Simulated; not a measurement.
Below is a relaxed structure of Al3Pd2. The cell was found from a structure generator's guess, not taken from experiment.

Level of theory: DFT PBE, scalar-relativistic, plane waves, PAW. Cutoff 420 eV, Γ-centred mesh, Gaussian smearing, no spin polarisation.

```yaml
crystal:
  lattice:
    - [4.86597, 0.00000, 0.00000]
    - [0.00000, 4.86597, 0.00000]
    - [0.00000, 0.00000, 4.76860]
  atoms:
    - { symbol: Al, position: [0.50000, 0.00000, 0.50000] }
    - { symbol: Al, position: [0.00000, 0.50000, 0.50000] }
    - { symbol: Al, position: [0.00000, 0.00000, 0.50000] }
    - { symbol: Pd, position: [0.50000, 0.00000, 0.00000] }
    - { symbol: Pd, position: [0.00000, 0.50000, 0.00000] }
```

Formation energies are uncorrected and refer to the elements' standard structures at the same level.

**Question.** What space group does it have?

**Answer.** P4/mmm (No. 123). Conventional cell: a = 4.866 Å, c = 4.769 Å. Al on a site of symmetry mmm has 2 Pd at 2.38 Å and 2 Al at 2.43 Å; around Al on a site of symmetry 4/mmm lie 4 Al at 2.43 Å; Pd has 2 Al at 2.38 Å.

**Question.** What is its formation energy per atom?

**Answer.** +0.50 eV/atom. A positive value: parting into the elements would lower its energy.

**Question.** Is it a metal?

**Answer.** Yes, bands cross the Fermi level on the 8×8×8 mesh.

The last run used an 8×8×8 mesh for its 5-atom cell and Gaussian smearing of 0.10 eV. A structure relaxed within its symmetry needn't be a true minimum. Another cell of Al3Pd2 relaxed alike, in P-4m2, lies 1.04 eV/atom lower, so this cell isn't the stable form at this level.

Wall time of the runs with 5 atoms in the input, where recorded: PBE single point (2 runs), 4.6 to 20 s each; PBE cell relaxation (3 runs), 63 s to 2.6 min each. They ran on one thread of Intel Xeon at 2.5 GHz (Skylake/Cascade Lake). Launch command: `dft run input.yaml --threads 1 --pin off --max-ram 2560MiB --backend cpu --events-out ev --progress --plain --runs-dir out`. Each time covers all that its run computed. The hosts were shared, and the program was a development build.
